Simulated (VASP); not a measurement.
TiRhC:

```xyz
3
Lattice="3.2984 0.0000 0.0000 0.0000 3.2984 0.0000 0.0000 0.0000 3.4445" Properties=species:S:1:pos:R:3 pbc="T T T"
Ti    1.6492    1.6492    0.0000
Rh    0.0000    0.0000    0.0000
C     1.6492    1.6492    1.7222
```

The cell was built by a generator and needn't be a form met in nature.

The cell isn't the ideal one: species swapped into the LuCoC type (P4/mmm, No. 123).

```yaml
Program: VASP 6.6.1
Task: relaxation of cell and atoms
Functional: PBE
Potentials_or_basis: VASP PAW PBE potentials, release 64 (Ti_sv, Rh_pv, C)
Cutoff: 600 eV
k_mesh: 6 × 6 × 6
Occupations: gaussian, width 0.1 eV
Spin: no spin polarisation
```

At the start: pressure 55.5 GPa; volume 12.49 Å³/atom.

Where does the relaxation end?

Over 8 steps the energy falls by 730.7 meV/atom and the volume is 16.65 Å³/atom (+33.3 %); space group P4/mmm (No. 123, to 0.05 Å).

Step by step:
```tsv
step	energy change (eV)	largest force (eV/Å)	pressure (GPa)	volume (Å³)
1	0.0000	0.0000	55.47	37.47
2	-1.0203	0.0000	-18.25	65.76
3	-2.1559	0.0000	-2.17	51.34
4	-2.1570	0.0000	-1.51	51.03
5	-2.1902	0.0000	-0.74	50.24
6	-2.1909	0.0000	-0.85	50.34
7	-2.1917	0.0000	0.53	49.75
8	-2.1920	0.0000	0.03	49.95
```

Final structure:
```
Ti Rh C
1.0
     3.49785    0.00000    0.00000
     0.00000    3.49785    0.00000
     0.00000    0.00000    4.08273
Ti Rh C
1 1 1
Direct
  0.50000 0.50000 0.00000
  0.00000 0.00000 0.00000
  0.50000 0.50000 0.50000
```

Caveat: the volume moved by over 15 % at a fixed basis, so the end points are rough.

Time and hardware: the PBE cell relaxation behind this (3 atoms in its input) needed 1.7 min (wall time) on one MPI rank of Intel Xeon 6975P-C (Granite Rapids). Command: `mpirun -np 1 vasp_std > vasp.out`. The host was shared, so the time is rough.
